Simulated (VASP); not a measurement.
The system is CrTe2.

```xyz
6
Lattice="3.8100 0.0000 0.0000 -1.9050 3.2996 0.0000 0.0000 0.0000 12.2600" Properties=species:S:1:pos:R:3 pbc="T T T"
Cr    0.0000    0.0000    0.0000
Cr    0.0000    0.0000    6.1300
Te    0.0000    2.1997    1.5509
Te    0.0000    2.1997    7.6809
Te    1.9050    1.0999    4.5791
Te    1.9050    1.0999   10.7091
```

The cell was built by a generator and isn't the measured one.

Base run:

* Program: VASP 6.6.1
* Functional: PBE
* Potentials or basis: VASP PAW PBE potentials, release 64 (Cr_pv, Te)
* Cutoff: 520 eV
* k mesh: 12 × 12 × 4
* Occupations: fermi-dirac, width 0.05 eV
* Spin: collinear spin, ferromagnetic start
* Starting moments: [3.0, 3.0, 0.0, 0.0, 0.0, 0.0] μB
* Hubbard terms: Cr d U = 2 eV

Its results: band gap on the k mesh none (metal or under the smearing width); pressure 2.9 GPa; net moment 5.33 μB per cell; site moments Cr +3.10; Te -0.21 μB; largest force 0.235 eV/Å.

Problem. The run is repeated on the same cell with these changes: spin from collinear spin, ferromagnetic start to collinear spin, antiferromagnetic start; moments at the start from [3.0, 3.0, 0.0, 0.0, 0.0, 0.0] to [3.0, -3.0, 0.0, 0.0, 0.0, 0.0]. What comes out?

Solution. Band gap on the k mesh none (metal or under the smearing width); pressure 3.2 GPa; net moment 0.00 μB per cell; site moments Cr +3.16, -3.16; Te -0.19, +0.19 μB; largest force 0.274 eV/Å.

Caveats: this functional lacks dispersion, which binds the layers, so the pressure and a relaxed spacing across them are unreliable; the U is typed as a test and isn't derived for this compound.

Of two timed runs behind this (PBE+U single point; inputs of 6 atoms), the shorter took 6.9 min of wall time and the longer 7.4 min, on one MPI rank of Intel Xeon 6975P-C (Granite Rapids). Launch command: `mpirun -np 1 vasp_std > vasp.out`. The hosts were shared with other jobs.
